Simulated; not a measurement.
Input

```yaml
crystal:
  lattice:
    - [2.7485222002, 0.0, 0.0]
    - [-1.3742611001, 2.3802900482, 0.0]
    - [0.0, 0.0, 9.6838911178]
  atoms:
    - { symbol: W, position: [0.0, 0.0, 1.0] }
    - { symbol: W, position: [0.0, 0.0, 0.5] }
    - { symbol: W, position: [0.3333333333, 0.6666666667, 0.25] }
    - { symbol: W, position: [0.6666666667, 0.3333333333, 0.75] }
hamiltonian:
  xc: pbe
  pseudopotentials:
    kind: paw
    paw:
      W: "pseudopotentials/W.paw"
basis:
  ecutwfc: 420
  fft_grid_basis: typed
kpoints:
  mp_grid: { grid: [15, 15, 4], shift: [0, 0, 0] }
magnetization:
  spin_polarized: false
scf:
  occupations: { method: fermi_dirac, width: 0.1 }
  lower_state_search: "off"
output:
  stress: true
```

Terminal output

```
Engine: dft, x86_64-unknown-linux-gnu
Pseudopotentials: kind: paw
Pseudopotential: W, paw, valence charge 14, recommended cutoff 420 eV (normal) 
Functional definition: PBE
  parameter kappa = 0.804
  parameter beta = 0.06672455060314922
  exchange = pbe_x(kappa = kappa, mu = beta*pi^2/3)
  correlation = pbe_c(beta = beta)
Crystal: 4 atoms, lattice volume = 63.355 Å³
Basis set: ecut = 420 eV, 1227 PW (Γ)
Bands: 34, of which v1, the nominal top of the filled ones, is band 28 counted from 1 (27 counted from 0)
Symmetry: 24 space group operations
Space group: P63/mmc (ITA 194), of the structure as read, at distance tolerance 4.0e-5 Å
k-points: 81 of 900
Non-local potential: W, projectors of the file, l = 0: 3, l = 1: 2, l = 2: 2, l = 3: 1
PAW form: soft (Blöchl's): semilocal exchange-correlation on the pseudo side does not see the compensation charge
PAW one-centre angular grid: W, 590 points (default); XC on 64 Gauss nodes
Initial density: superposition of atomic densities (neutral atoms: chi_scale 0, normalization atom), corrected by the library's trained network
Initial wavefunctions: pseudopotential atomic-orbital guess
Functional: x = pbe(κ = 0.804, μ = 0.2195149727645171), c = pbe(β = 0.06672455060314922)
SCF iter   1: F=—  HF=-41537.341577 eV  |F-HF|=—  |Δ(HF+E_count)|=         —  Δρ=6.16e-3  dr2=2.52e-2  ethr=1.77e-3  ⟨swp⟩=4.9  Hψ=10824  notcnv=0
SCF iter   2: F=—  HF=-41537.337498 eV  |F-HF|=—  |Δ(HF+E_count)|=   4.08e-3  Δρ=3.75e-3  dr2=9.08e-3  ethr=4.51e-5  ⟨swp⟩=1.0  Hψ=3403  notcnv=0
SCF iter   3: F=—  HF=-41537.335163 eV  |F-HF|=—  |Δ(HF+E_count)|=   2.34e-3  Δρ=5.14e-4  dr2=1.51e-4  ethr=1.62e-5  ⟨swp⟩=2.0  Hψ=3739  notcnv=0
SCF iter   4: F=—  HF=-41537.335132 eV  |F-HF|=—  |Δ(HF+E_count)|=   3.03e-5  Δρ=8.10e-5  dr2=2.15e-6  ethr=2.69e-7  ⟨swp⟩=2.6  Hψ=4574  notcnv=0
SCF iter   5: F=—  HF=-41537.335132 eV  |F-HF|=—  |Δ(HF+E_count)|=   2.52e-8  Δρ=1.58e-5  dr2=1.03e-7  ethr=3.84e-9  ⟨swp⟩=2.0  Hψ=3903  notcnv=0
SCF iter   6: F=-41537.335132 eV  HF=-41537.335132 eV  |F-HF|=1.82e-10  |Δ(HF+E_count)|=   5.11e-9  Δρ=2.47e-6  dr2=2.53e-9  ethr=1.79e-10  ⟨swp⟩=4.0  Hψ=8666  notcnv=0
SCF 1 converged in 6 iterations: F = -41537.335132 eV  dr2 = 2.53e-9
SCF converged after 6 iterations
Free energy (F): -41537.335132 eV
Harris-Foulkes:  -41537.335132 eV  (|F-HF|=1.82e-10)
Internal energy: -41537.206560 eV  (E = F + TS)
E sigma→0 (E₀):  -41537.270846 eV
Entropy (-TS):   -0.128572 eV (-32.143 meV/atom)
Fermi energy:    22.276408 eV
--- Per-component energies (eV) ---
  E_band       = -318.955606
  E_kinetic    = 1804.579982
  E_local      = -2410.151000  (includes V_loc(G=0)·N_el)
  E_nonlocal   = 4.023050
  E_hartree    = 869.634250
  E_xc         = -1068.614087
  E_vxc        = -956.366313  (∫ρ·V_xc dr)
  E_paw        = -34250.488904  (= ΣΔE_a)
  E_vpaw       = -500.310002  (= ΣTr[D̂ρ^β])
  E_aug_tail   = -0.000237  (compensation charges beyond the density's cutoff)
  E_ewald      = -6486.189613
  E_smearing   = -0.128572  (= −TS)
  E_closure    = 0.000000  (closes the sum)
  Σ components = -41537.335132   (vs F -41537.335132, Δ=0.00e0)
--- Stress (GPa, compression-positive) ---
       13.388061      -0.000000       0.000000
        0.000000      13.388061       0.000000
        0.000000       0.000000      10.595934
  P = ⅓ Tr σ = 12.4574 GPa (124.574 kbar)
```

Launched by

```sh
dft run input.yaml --threads 1 --pin off --max-ram 3584MiB --backend cpu --events-out ev --progress --plain --runs-dir out
```

On 1 thread of Intel(R) Xeon(R) Platinum 8259CL CPU @ 2.50GHz (Skylake/Cascade Lake) (shared host) this took about 9.3 s of wall time and 8.3 s of CPU time.
